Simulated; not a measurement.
A relaxed cell of Ta2Si3 is given with its symmetry left out. The cell was found from a structure generator's guess, not taken from experiment.

Theory: DFT PBE, scalar-relativistic, plane waves, PAW. Cutoff 420 eV, Γ-centred mesh, Gaussian smearing, no spin polarisation.

```cif
data_structure
_symmetry_space_group_name_H-M 'P 1'
_symmetry_Int_Tables_number 1
_cell_length_a 3.3760
_cell_length_b 4.9679
_cell_length_c 9.6684
_cell_angle_alpha 90.000
_cell_angle_beta 97.582
_cell_angle_gamma 90.000
_cell_volume 160.73
loop_
_atom_site_label
_atom_site_type_symbol
_atom_site_fract_x
_atom_site_fract_y
_atom_site_fract_z
_atom_site_occupancy
Ta1 Ta 0.89247 0.75000 0.37453 1
Ta2 Ta 0.23208 0.25000 0.95956 1
Ta3 Ta 0.10753 0.25000 0.62547 1
Ta4 Ta 0.76792 0.75000 0.04044 1
Si1 Si 0.55234 0.25000 0.41826 1
Si2 Si 0.66933 0.99489 0.79816 1
Si3 Si 0.44766 0.75000 0.58174 1
Si4 Si 0.33067 0.49489 0.20184 1
Si5 Si 0.66933 0.50511 0.79816 1
Si6 Si 0.33067 0.00511 0.20184 1
```

Energies over the elements count from the elements' standard structures at the same level, with no fitted energy shifts.

Problem. Find its symmetry and describe it.

Solution. P2_1/m (No. 11). Conventional cell: a = 3.376 Å, b = 4.968 Å, c = 9.668 Å, β = 97.6°. Around Ta on its first site lie 8 Si at 2.56–2.79 Å, 3 Ta at 3.20–3.38 Å and 2 Si at 3.33 Å; Ta on its second site has 6 Si at 2.61–2.62 Å and 7 Ta at 3.09–3.38 Å; around Si on a site of symmetry m lie 2 Si at 2.45 Å, 4 Ta at 2.56–2.79 Å and 2 Si at 2.99 Å; around Si on a site of symmetry 1 lie 3 Si at 2.43–2.53 Å and 5 Ta at 2.61–2.69 Å.

Problem. What is its formation energy per atom?

Solution. −0.23 eV/atom. Whether it is stable depends on the other phases of the system, which aren't compared here.

Problem. Is it a metal?

Solution. Yes, bands cross the Fermi level on the 12×8×4 mesh.

The last run used a 12×8×4 mesh (in the run's order of axes) for its 10-atom cell and Gaussian smearing of 0.10 eV. These runs have no spin–orbit coupling, which can matter for Ta. This cell was reached by moving the atoms of another relaxed cell at random and relaxing again, last within the group found; it had no such test of its own.

Wall time of the runs with 10 atoms in the input, where recorded: PBE single point, 11 s; PBE cell relaxation (2 runs), 1.9 to 9.8 min each. They ran on one thread of Arm Neoverse V2. Launch command: `dft run input.yaml --threads 1 --pin off --max-ram 2560MiB --backend cpu --events-out ev --progress --plain --runs-dir out`. Each time covers all that its run computed. The hosts were shared, so the times are rough. The program was a development build.
